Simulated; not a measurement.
LaY3N4 as one 8-atom ordering (Pm) on the wurtzite lattice (it has left that coordination) at its r2SCAN geometry, run in a plane-wave code at 3 levels of theory. The calculation is non-magnetic, and the structure need not be a phase that has been made.

The PBE+SOC input:
```yaml
crystal:
  lattice:
    - [5.1238308619, 0.0, 0.0021251934]
    - [0.0, 4.0362444167, 0.0]
    - [0.002311706, 0.0, 7.0868018645]
  atoms:
    - { symbol: "Y", position: [0.0447189175, 0.0, 0.672315972] }
    - { symbol: "Y", position: [0.0432013445, 0.5, 0.1587154661] }
    - { symbol: "Y", position: [0.5484072754, 0.5, 0.8345208108] }
    - { symbol: La, position: [0.5491291707, 0.0, 0.3354023762] }
    - { symbol: "N", position: [0.5875405405, 0.0, 0.6811714421] }
    - { symbol: "N", position: [0.5865446165, 0.5, 0.1521548307] }
    - { symbol: "N", position: [0.0803121961, 0.5, 0.8329098334] }
    - { symbol: "N", position: [0.0601459388, 0.0, 0.3328092685] }
kpoints:
  mp_grid: { grid: [6, 6, 4] }
  band_path:
    path:
      - [0.0, 0.0, 0.0]
      - [0.0, -0.5, 0.0]
      - [0.0, -0.5, -0.5]
      - [0.0, 0.0, -0.5]
      - [-0.5, 0.0, -0.5]
      - [-0.5, -0.5, -0.5]
      - [-0.5, -0.5, 0.0]
      - [-0.5, 0.0, 0.0]
      - [0.0, 0.328125, 0.0]
      - [0.0, -0.3, 0.0]
    npoints: 1
hamiltonian:
  xc: pbe
scf:
  occupations: { method: fermi_dirac, width: 0.02 }
  n_extra_bands: 12
magnetization:
  noncollinear: true
  spin_orbit: true
output:
  forces: true
  stress: true
  eigenvalues: true
  write_density: true
  write_potential: true
  elf: true
  volumetric_format: npy
```

Main results, then, where recorded, the levels near the gap in eV from the Fermi energy (columns number the bands from 0), one row a point of the path (Γ, Z, D, B, A, E, C₂, Y₂, Γ–Z (0.66), Γ–Z (0.60)):
```
Crystal: 8 atoms, lattice volume = 146.562 Å³
Symmetry: 2 space group operations + 2 with time reversal
Magnetic group: BNS 6.19 (UNI 26)
```
```
Basis set: ecut = 420 eV, 2843 PW (Γ)
Bands: 76, of which v1, the nominal top of the filled ones, is band 64 counted from 1 (63 counted from 0)
k-points: 56 of 144 (time reversal used)
Free energy (F): -19351.533730 eV
Fermi energy:    10.230845 eV
--- Forces (eV/Å), atoms counted from 1 ---
  atom   1  Y     -0.02981      0.00000      0.01040
  atom   2  Y     -0.02588      0.00000    -0.01079
  atom   3  Y     -0.03517      0.00000    -0.00779
  atom   4  La    -0.03038      0.00000      0.00738
  atom   5  N       0.04392      0.00000    -0.03781
  atom   6  N       0.04219      0.00000      0.03807
  atom   7  N       0.02789      0.00000    -0.00119
  atom   8  N       0.00728      0.00000      0.00173
--- Stress (GPa, compression-positive) ---
        0.816217       0.000000      -0.005500
        0.000000       0.628139       0.000000
       -0.005500       0.000000       0.603654
  P = ⅓ Tr σ = 0.6827 GPa (6.827 kbar)
```
```tsv
band_58	band_59	band_60	band_61	band_62	band_63	band_64	band_65	band_66	band_67	band_68	band_69
-1.294	-1.294	-1.069	-1.069	-0.639	-0.639	1.116	1.116	1.730	1.730	1.795	1.795
-1.312	-1.312	-1.138	-1.138	-0.789	-0.789	0.780	0.780	0.828	0.828	1.624	1.624
-1.369	-1.369	-0.958	-0.958	-0.755	-0.755	1.553	1.553	1.592	1.592	1.842	1.842
-1.681	-1.681	-1.263	-1.263	-0.693	-0.693	1.902	1.902	1.935	1.935	2.014	2.014
-2.261	-2.261	-2.247	-2.247	-2.077	-2.077	2.489	2.489	2.992	2.992	3.236	3.236
-1.677	-1.677	-1.546	-1.546	-0.995	-0.995	2.337	2.337	2.475	2.475	2.581	2.581
-1.845	-1.845	-1.459	-1.459	-1.286	-1.286	2.052	2.052	2.121	2.121	2.128	2.128
-2.157	-2.157	-1.714	-1.714	-1.431	-1.431	2.024	2.024	2.403	2.403	2.602	2.602
-1.493	-1.474	-1.218	-1.106	-0.777	-0.764	0.626	0.672	1.058	1.072	1.390	1.413
-1.453	-1.435	-1.222	-1.109	-0.765	-0.751	0.632	0.677	1.069	1.083	1.512	1.533
```

With PBE+SOC the valence top lies at Γ and the conduction bottom at Γ–Z (0.66 of the way from Γ), 1.27 eV higher; the smallest vertical gap, at Γ–Z (0.60 of the way from Γ), is 1.38 eV.

**Question.** Another run on the same cell gave
```
Basis set: ecut = 500 eV, 3705 PW (Γ)
Bands: 38, of which v1, the nominal top of the filled ones, is band 32 counted from 1 (31 counted from 0)
k-points: 56 of 144 (time reversal used)
Free energy (F): -19396.913080 eV
Fermi energy:    9.459361 eV
--- Forces (eV/Å), atoms counted from 1 ---
  atom   1  Y       0.00017      0.00000      0.00227
  atom   2  Y     -0.00040      0.00000    -0.00206
  atom   3  Y       0.00110      0.00000      0.00165
  atom   4  La      0.00219      0.00000    -0.00140
  atom   5  N     -0.00090      0.00000    -0.00219
  atom   6  N     -0.00071      0.00000      0.00069
  atom   7  N     -0.00047      0.00000    -0.00046
  atom   8  N     -0.00094      0.00000      0.00150
--- Stress (GPa, compression-positive) ---
       -0.005038       0.000000      -0.000669
        0.000000       0.001872       0.000000
       -0.000669       0.000000      -0.006649
  P = ⅓ Tr σ = -0.0033 GPa (-0.033 kbar)
```
```tsv
band_29	band_30	band_31	band_32	band_33	band_34
-0.655	-0.444	0.000	2.115	2.766	2.775
-0.619	-0.515	-0.162	1.746	1.792	2.585
-0.744	-0.259	-0.165	2.548	2.592	2.841
-1.070	-0.625	-0.045	2.932	2.955	3.046
-1.668	-1.646	-1.474	3.515	4.075	4.327
-1.063	-0.916	-0.353	3.348	3.500	3.570
-1.254	-0.734	-0.728	3.046	3.111	3.117
-1.549	-1.103	-0.803	3.016	3.430	3.628
-0.849	-0.482	-0.133	1.583	2.015	2.412
-0.809	-0.488	-0.120	1.590	2.027	2.543
```
Which level of theory and mesh gave it?

**Answer.** It is r2SCAN, on 6×6×4; the blocks that differ from the first input, but for the band path:
```yaml
hamiltonian:
  xc: r2scan
scf:
  occupations: { method: fixed }
  n_extra_bands: 6
```
(magnetization left out)
r2SCAN gives an indirect gap of 1.58 eV, from Γ to Γ–Z (0.66 of the way from Γ); the least direct gap is 1.71 eV at Γ–Z (0.60 of the way from Γ). The mean stress is close to zero (0.00 GPa).

**Question.** In the first input these blocks are replaced (the band path and keys that only write files left aside):
```yaml
kpoints:
  mp_grid: { grid: [4, 4, 2] }
hamiltonian:
  xc: pbe0
scf:
  occupations: { method: fixed }
  n_extra_bands: 6
```
(magnetization left out)
What comes out?

**Answer.**
```
Basis set: ecut = 420 eV, 2843 PW (Γ)
Bands: 38, of which v1, the nominal top of the filled ones, is band 32 counted from 1 (31 counted from 0)
k-points: 18 of 32 (time reversal used)
hybrid outer 1: dexx = +6.600e-2 eV, tail = 9.54e-5 eV
hybrid outer 2: dexx = +4.935e-6 eV, tail = 6.38e-8 eV, Δε = 4.36e-3 eV, ΔF = 1.76e-2 eV/Å
hybrid outer 3: dexx = +1.490e-9 eV, tail = 1.46e-9 eV, Δε = 9.08e-5 eV, ΔF = 8.82e-5 eV/Å
Free energy (F): -19354.195711 eV
Fermi energy:    8.564295 eV
--- Forces (eV/Å), atoms counted from 1 ---
  atom   1  Y     -0.04478      0.00000      0.02697
  atom   2  Y     -0.05292      0.00000    -0.02900
  atom   3  Y     -0.00493      0.00000      0.02539
  atom   4  La      0.03609      0.00000    -0.02530
  atom   5  N       0.00409      0.00000    -0.04186
  atom   6  N       0.00227      0.00000      0.03499
  atom   7  N       0.02327      0.00000      0.00120
  atom   8  N       0.03692      0.00000      0.00760
--- Stress (GPa, compression-positive) ---
       -1.144959       0.000000      -0.002032
        0.000000      -0.949854       0.000000
       -0.002032       0.000000      -0.981375
  P = ⅓ Tr σ = -1.0254 GPa (-10.254 kbar)
```
```tsv
band_29	band_30	band_31	band_32	band_33	band_34
-0.662	-0.394	0.000	3.444	4.244	4.245
-0.612	-0.511	-0.191	3.125	3.157	4.013
-0.761	-0.266	-0.180	3.992	4.044	4.317
-1.086	-0.557	-0.078	4.455	4.460	4.525
-1.745	-1.729	-1.543	5.248	5.765	5.860
-1.107	-0.951	-0.349	4.866	5.006	5.029
-1.316	-0.781	-0.774	4.537	4.586	4.590
-1.631	-1.143	-0.829	4.606	4.943	5.059
-0.834	-0.432	-0.164	2.914	3.403	3.857
-0.783	-0.440	-0.149	2.924	3.418	4.001
```
PBE0 gives an indirect gap of 2.91 eV, from Γ to Γ–Z (0.66 of the way from Γ); the least direct gap is 3.07 eV at Γ–Z (0.60 of the way from Γ). With the atoms held, the mean pressure is -1.0 GPa (compression positive). (The program warns that its thresholds are loose for a hybrid's stress.)

The hybrids run on coarser meshes, which limits their stresses and small splittings of levels.

Totals of different functionals, or with and without spin-orbit coupling, can't be compared.

Only the levels marked +SOC include spin-orbit coupling.

Time and hardware: 6 timed runs behind this (inputs of 8 atoms) took 18 s to 2.5 min of wall time each (median 1.8 min), on 4 threads of Arm Neoverse V2. Of these: PBE band structure, 18 s; r2SCAN single point, 27 s; PBE relaxation, 1.8 min; r2SCAN relaxation, 2 min; PBE0 single point, 2.5 min. Launch command: `dft run input.yaml --threads 4 --pin off --max-ram 6451MiB --backend cpu --events-out ev --progress --plain --runs-dir out`. This isn't a like-for-like benchmark. The hosts were shared, and the program was a development build.
